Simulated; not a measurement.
Theory: DFT PBE, scalar-relativistic, plane waves, PAW. Cutoff 420 eV, Γ-centred meshes of about 0.25 Å⁻¹ or finer for metals and 0.3 Å⁻¹ for insulators (2π included), Gaussian smearing. No spin polarisation.

Relaxed structures of CaZr2N2, with energies over the first row. Coordination counts N atoms around Ca and Zr (those within 1.25 times the shortest such distance or 1.15 times the sum of covalent radii; a slash parts the counts of unlike sites).

```
#    form                       sites  V (Å³/atom)  coordination  ΔE (meV/atom)
1  P6_3mc  Ca 2a; Zr 2b, 2b; N 2b, 2a         15.9  Ca 3, Zr 3/6              0
2  I4/mmm          Ca 2a; Zr 4e; N 4e         15.8    Ca 2, Zr 5              5
3   P-3m1          Ca 1a; Zr 2d; N 2d         16.0    Ca 6, Zr 3            113
```

A further structure, relaxed alike:

```
Ca Zr N
1.0
    -1.73020    2.26922    5.24215
     1.73020   -2.26922    5.24215
     1.73020    2.26922   -5.24215
Ca Zr N
1 2 2
Direct
  0.00000 0.00000 0.00000
  0.68912 0.68912 0.00000
  0.31088 0.31088 0.00000
  0.81882 0.31882 0.50000
  0.18118 0.68118 0.50000
```

Q: Place it among the others.

A: It falls between rows 2 and 3, 42 meV/atom above row 1, with space group Immm (No. 71) and 16.5 Å³/atom. Counting N atoms around Ca and Zr, this cell has Ca 4, Zr 4 and row 1 has Ca 3, Zr 3/6. Around Ca lie 4 N at 2.57 Å, 2 Zr at 3.26 Å, 2 Ca at 3.46 Å and 8 Zr at 3.47 Å; around Zr lie 4 N at 2.20–2.27 Å, 4 Zr at 3.13 Å, 1 Ca at 3.26 Å, 2 Zr at 3.46 Å and 4 Ca at 3.47 Å; around N lie 4 Zr at 2.20–2.27 Å and 2 Ca at 2.57 Å.

For metals, differences of a few meV/atom aren't resolved. A magnetic state wasn't ruled out in cells without spin, among them P-3m1. Trial moments fell under 0.15 μB along the way in P6_3mc, I4/mmm, Immm and P-3m1; another start might hold them. With atoms moved at random, row 1 and the further cell came back. Row 2 and row 3 had no clear such test and can be saddle points.

Wall times, where recorded: PBE single point (4 runs, 5 to 10 atoms), 6 to 22 s each on one thread; PBE cell relaxation (4 runs, 5 to 10 atoms), 49 s to 2.6 min each on one thread; PBE phonon run, 20 min on 3 threads. They ran on Intel Xeon 6975P-C (Granite Rapids). Launch command of the longest: `dft run input.yaml --threads 3 --pin off --max-ram 7680MiB --backend cpu --events-out ev --progress --plain --runs-dir out`. The times give a sense of scale, and aren't a controlled comparison. The hosts were shared, and the program was a development build.
